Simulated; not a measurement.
Theory: DFT PBE, scalar-relativistic, plane waves, PAW. All cells share a 420 eV cutoff and Γ-centred k meshes spaced at most about 0.3 Å⁻¹ (2π included). No spin polarisation.

All energies are static (0 K, no zero-point motion).

Two relaxed structures of Sc2AlN3:

A.

```
CELL_PARAMETERS angstrom
-1.56241 1.56241 6.53337
1.56241 -1.56241 6.53337
1.56241 1.56241 -6.53337
ATOMIC_POSITIONS crystal
Sc 0.66242 0.66242 0.00000
Sc 0.33758 0.33758 0.00000
Al 0.00000 0.00000 0.00000
N 0.84078 0.84078 0.00000
N 0.50000 0.50000 0.00000
N 0.15922 0.15922 0.00000
```

B.

```
CELL_PARAMETERS angstrom
3.10213 0.00000 0.00000
-1.55107 2.68652 0.00000
0.00000 0.00000 7.54431
ATOMIC_POSITIONS crystal
Sc 0.33333 0.66667 0.32492
Sc 0.66667 0.33333 0.67508
Al 0.00000 0.00000 0.00000
N 0.33333 0.66667 0.84959
N 0.66667 0.33333 0.15041
N 0.00000 0.00000 0.50000
```

Problem. Which placement of the atoms is lower in energy, and by how much?

Solution. B is lower, by 47 meV/atom. The two share one framework of sites and differ in which element sits where. A has Sc and Al ordered on rock salt sites, space group I4/mmm (No. 139), 10.6 Å³/atom and a gap of 0.31 eV on its mesh; B has Sc and Al ordered on rock salt sites, space group P-3m1 (No. 164), 10.5 Å³/atom and a gap of 0.42 eV. Counting N atoms around Al and Sc (those within 1.25 times the shortest such distance or 1.15 times the sum of covalent radii), A and B both have Sc 6, Al 6. In A, Sc has 6 N at 2.12–2.33 Å, 4 Al at 3.06 Å and 8 Sc at 3.12–3.18 Å; around Al lie 2 N at 2.08 Å, 4 N at 2.21 Å and 8 Sc at 3.06 Å; N on a site of symmetry 4mm is surrounded by 1 Al at 2.08 Å and 5 Sc at 2.21–2.33 Å; 1 more site not described. In B, Sc is surrounded by 6 N at 2.22–2.23 Å, 3 Al at 3.04 Å and 9 Sc at 3.10–3.19 Å; Al has 6 N at 2.12 Å and 6 Sc at 3.04 Å; N on a site of symmetry 3m is surrounded by 3 Al at 2.12 Å and 3 Sc at 2.22 Å; 1 more site not described. Both come from invented guesses. Shaken at random and relaxed again, A came back. Shaken at random and relaxed again, B came back.

Kohn–Sham gaps at this level usually fall short of measured ones.
